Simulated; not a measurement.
Li3BrO (antiperovskite), relaxed with r2SCAN, was run under altered settings. All numbers are computed, without spin polarisation but where a row says otherwise.

```yaml
crystal:
  lattice:
    - [3.95227, 0.00000, 0.00000]
    - [0.00000, 3.95227, 0.00000]
    - [0.00000, 0.00000, 3.95227]
  atoms:
    - { symbol: Br, position: [0.00000, 0.00000, 0.00000] }
    - { symbol: O, position: [0.50000, 0.50000, 0.50000] }
    - { symbol: Li, position: [0.50000, 0.50000, 0.00000] }
    - { symbol: Li, position: [0.50000, 0.00000, 0.50000] }
    - { symbol: Li, position: [0.00000, 0.50000, 0.50000] }
```

The base run's other keys:
```yaml
kpoints:
  mp_grid: { grid: [4, 4, 4] }
hamiltonian:
  xc: hse06
scf:
  occupations: { method: fixed }
  n_extra_bands: 5
```

It takes 12 iterations with 1213 plane waves at 420 eV and 10 k points, and leaves a mean stress of -0.25 GPa. The gap over this mesh is 5.883 eV. It ran on 4 threads of Arm Neoverse N1, with other jobs on the host.

Outcomes, with energy and stress as changes against the base:
```tsv
setting	outcome	ΔF (meV/atom)	Δ mean stress (GPa)	gap on the mesh (eV)	iterations	wall time
PBE hybrid, exx coeff 0.1, omega 0.1 1/Å	converged	–	+0.9	5.138	10	11 s
PBE hybrid, exx coeff 0.1, omega 0.3 1/Å	converged	–	+1.0	4.909	10	11 s
basis.ecutrho_ratio: 12	converged	0.0	0.0	5.883	12	14 s
```
A dash marks a value that wasn't obtained or can't be compared. Stress is positive in compression. The base took 12 s.

- PBE hybrid, exx coeff 0.1, omega 0.1 1/Å. That is 10 % exact exchange, screened with ω = 0.1 1/Å, against HSE06's 25 % screened at 0.208 1/Å. The mean stress moves by +0.9 GPa and the gap on the mesh by -0.745 eV (to 5.138). Totals of different functionals aren't comparable. The program warns that on this mesh the truncation of the exchange isn't bounded, so part of the change can be an error of the mesh.
- PBE hybrid, exx coeff 0.1, omega 0.3 1/Å. That is 10 % exact exchange, screened with ω = 0.3 1/Å, against HSE06's 25 % screened at 0.208 1/Å. The mean stress moves by +1.0 GPa and the gap on the mesh by -0.974 eV (to 4.909). Totals of different functionals aren't comparable.

Within 1 meV an atom, 0.1 GPa and 0.005 eV of the base stay: basis.ecutrho_ratio: 12.

Spin-orbit coupling is left out.

The stress of a hybrid is loosely converged in these runs.

The meshes of the hybrids are coarse, so their gaps aren't converged to the digits shown.
